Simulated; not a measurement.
**Property card for Al3InSb4**

Level of theory: DFT PBE, scalar-relativistic, plane waves, PAW.

Settings: cutoff 420 eV, Γ-centred mesh 6×6×6 on the computed 8-atom cell, Gaussian smearing of 0.02 eV; no spin polarisation.

The structure is relaxed at this level of theory with its symmetry kept, and needn't be the ground state of this composition.

Space group I-42m (No. 121), tetragonal, a = 6.322 Å, c = 12.634 Å. Around Al on a site of symmetry -42m lie 4 Sb at 2.69 Å; Al on a site of symmetry -4 has 4 Sb at 2.71 Å; In has 4 Sb at 2.85 Å; Sb is surrounded by 3 Al at 2.69–2.71 Å and 1 In at 2.85 Å.

| Property | Result |
| --- | --- |
| Volume per atom | 31.56 Å³ |
| Formation energy from the elements' standard states (uncorrected) | -0.158 eV/atom |
| Kohn–Sham band gap | 0.79 eV |
| Orbital (Löwdin) character of the top 1 eV of the valence band | Sb 5p 72 %, Al 3p 15 %, In 5p 10 % |
| Orbital (Löwdin) character of the lowest 1 eV of the conduction band | Al 3p 24 %, Sb 5p 24 %, Al 3s 14 %, Sb 5s 13 %, In 5s 12 %, unprojected 7 % |
| Electronic dielectric constant xx, yy, zz (independent particles) | 14.1, 14.1, 13.9 |
| Bader charge by site (e) | Al (1 in the cell) 1.64, Al (2 in the cell) 1.61, In (1 in the cell) 0.46, Sb (4 in the cell) -1.33 |

Spin-orbit coupling is left out, which matters for the bands of heavy elements.

The cell was found from a structure generator's guess, not taken from experiment. Kohn–Sham gaps at this level usually fall short of measured ones. Löwdin shares on free-atom orbitals overweight diffuse shells in the empty bands.

Run times: 3 of the runs behind this (inputs of 8 atoms) took 59 s to 8.2 min of wall time each, on one thread of AMD EPYC 9R45 (Zen 5). Among them: PBE cell relaxation, 59 s; PBE single point, 3 min. Launch command: `dft run input.yaml --threads 1 --pin off --max-ram 2560MiB --backend cpu --events-out ev --progress --plain --runs-dir out`. Each time covers all that its run computed. The hosts were shared with other jobs. The program was a development build.
